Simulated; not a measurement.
SiSiHCl (chair-type functionalised monolayer), relaxed with r2SCAN. In-plane lattice: a = 3.882 Å, b = 3.882 Å, γ = 120.0°; thickness between the outer nuclei 4.28 Å. Around Si lie 1 H at 1.50 Å and 3 Si at 2.36 Å; around Si lie 1 Cl at 2.06 Å and 3 Si at 2.36 Å; around H lie 1 Si at 1.50 Å; around Cl lie 1 Si at 2.06 Å.

5 runs of a PAW code on this cell differ in the functional (and in the settings that go with it). Levels are in eV from each run's valence top; v1 is the last filled band, c1 the first empty one.

Run A, mean stress +0.7 N/m (compression positive):
```
point     v4     v3     v2     v1    c1    c2
    Γ  -2.40  -2.40   0.00   0.00  1.86  3.71
    M  -3.80  -2.93  -2.49  -1.11  1.89  3.15
    K  -3.93  -3.88  -2.34  -2.21  3.58  4.38
```

Run B, mean stress -0.9 N/m (compression positive):
```
point     v4     v3     v2     v1    c1    c2
    Γ  -2.40  -2.40   0.00   0.00  1.75  3.66
    M  -3.82  -2.95  -2.48  -1.11  1.76  2.97
    K  -3.95  -3.89  -2.37  -2.20  3.43  4.17
```

Run C, mean stress 0.0 N/m (compression positive):
```
point     v4     v3     v2     v1    c1    c2
    Γ  -2.58  -2.58   0.00   0.00  2.14  3.98
    M  -4.00  -3.12  -2.65  -1.19  2.14  3.51
    K  -4.14  -4.10  -2.48  -2.36  3.97  4.76
```

Run D, mean stress +0.2 N/m (compression positive):
```
point     v4     v3     v2     v1    c1    c2
    Γ  -2.85  -2.85   0.00   0.00  2.67  4.55
    M  -4.22  -3.39  -2.87  -1.27  2.63  4.04
    K  -4.38  -4.31  -2.68  -2.58  4.55  5.25
```

Run E, mean stress +0.1 N/m (compression positive):
```
point     v4     v3     v2     v1    c1    c2
    Γ  -2.90  -2.90   0.00   0.00  3.35  5.18
    M  -4.28  -3.44  -2.92  -1.29  3.31  4.75
    K  -4.45  -4.36  -2.74  -2.63  5.27  5.96
```

Problem. Match the runs to LDA, PBE, r2SCAN, HSE06, PBE0.

Solution. A is PBE, B is LDA, C is r2SCAN, D is HSE06, E is PBE0. In order of the gap: LDA 1.75, PBE 1.86, r2SCAN 2.14, HSE06 2.63, PBE0 3.31 eV.

No spin polarisation. The prototype was imposed, so other structures may be more stable.

The program warns that its thresholds are loose for a hybrid's stress.

The meshes of the hybrids are coarse, so their gaps aren't converged to the digits shown.

For some runs the program warns that the potential is rough where the density is thin, which bears on empty states near the vacuum.

Wall time of the runs with 4 atoms in the input: LDA single point, 4.7 s; PBE band structure, 6.1 s; r2SCAN single point, 11 s; PBE relaxation, 18 s; r2SCAN relaxation, 37 s; HSE06 single point, 67 s; PBE0 single point, 67 s. They ran on 4 threads of Arm Neoverse V2. Launch command: `dft run input.yaml --threads 4 --pin off --max-ram 5529MiB --backend cpu --events-out ev --progress --plain --runs-dir out`. The times give a sense of scale, and aren't a controlled comparison. The hosts were shared with other jobs. The program was a development build.
